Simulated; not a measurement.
Theory: DFT PBE, scalar-relativistic, plane waves, PAW. Settings: cutoff 420 eV, Γ-centred meshes spaced at most about 0.3 Å⁻¹, and about 0.25 Å⁻¹ or finer for metals (2π included), Gaussian smearing. No spin polarisation.

All energies are static (0 K, no zero-point motion).

**Question.** Which of these relaxed structures of Si3N2 is the lowest in energy?
A.

```
CELL_PARAMETERS angstrom
2.63702 1.52249 2.76751
-2.63702 1.52249 2.76751
0.00000 -3.04497 2.76751
ATOMIC_POSITIONS crystal
Si 0.50000 0.17307 0.82693
Si 0.82693 0.50000 0.17307
Si 0.17307 0.82693 0.50000
N 0.16678 0.16678 0.16678
N 0.83322 0.83322 0.83322
```

B.

```
CELL_PARAMETERS angstrom
-1.36336 1.36336 7.01247
1.36336 -1.36336 7.01247
1.36336 1.36336 -7.01247
ATOMIC_POSITIONS crystal
Si 0.50000 0.50000 0.00000
Si 0.32960 0.32960 0.00000
Si 0.67040 0.67040 0.00000
N 0.19062 0.19062 0.00000
N 0.80938 0.80938 0.00000
```

C.

```
CELL_PARAMETERS angstrom
3.59542 0.00000 0.00000
0.00000 3.59542 0.00000
0.00000 0.00000 4.68398
ATOMIC_POSITIONS crystal
Si 0.50000 0.00000 0.15478
Si 0.00000 0.50000 0.15478
Si 0.50000 0.50000 0.68109
N 0.50000 0.00000 0.76833
N 0.00000 0.50000 0.76833
```

D.

```
CELL_PARAMETERS angstrom
1.42976 0.82547 9.54162
-1.42976 0.82547 9.54162
0.00000 -1.65095 9.54162
ATOMIC_POSITIONS crystal
Si 0.50000 0.50000 0.50000
Si 0.91016 0.91016 0.91016
Si 0.08984 0.08984 0.08984
N 0.26455 0.26455 0.26455
N 0.73545 0.73545 0.73545
```

**Answer.** D. The next of these, B, lies 102 meV/atom higher. Forms: D R-3m; B I4/mmm; A R32; C P4mm. Counting N atoms around Si (those within 1.25 times the shortest such distance or 1.15 times the sum of covalent radii, 1.27 where that leaves under three; the shortest distance is added where it exceeds 1.18 times the sum of covalent radii; a slash parts the counts of unlike sites): D has Si 3/6 from 3.3 Å; B has Si 5/8 from 3.3 Å; A has Si 2; C has Si 1/4. B holds Si–Si units of three or more atoms (shortest 2.39 Å); C holds Si–Si nets (shortest 2.54 Å) (bonds between like non-metal atoms; other contacts aren't counted). Origin: A, C and D, invented; B, invented, then shaken at random and relaxed again. The lowest form computed isn't among them: it has space group Cmc2_1 (No. 36), 14.0 Å³/atom and lies 289 meV/atom below the best shown.

Weakly bound directions are ill-defined at this level, which has no dispersion term (R-3m, P4mm), and this can change margins and order among such cells. Cells relaxed within their symmetry can be saddle points. Some candidate types were left out of the draw beforehand, so a known form may be missing.
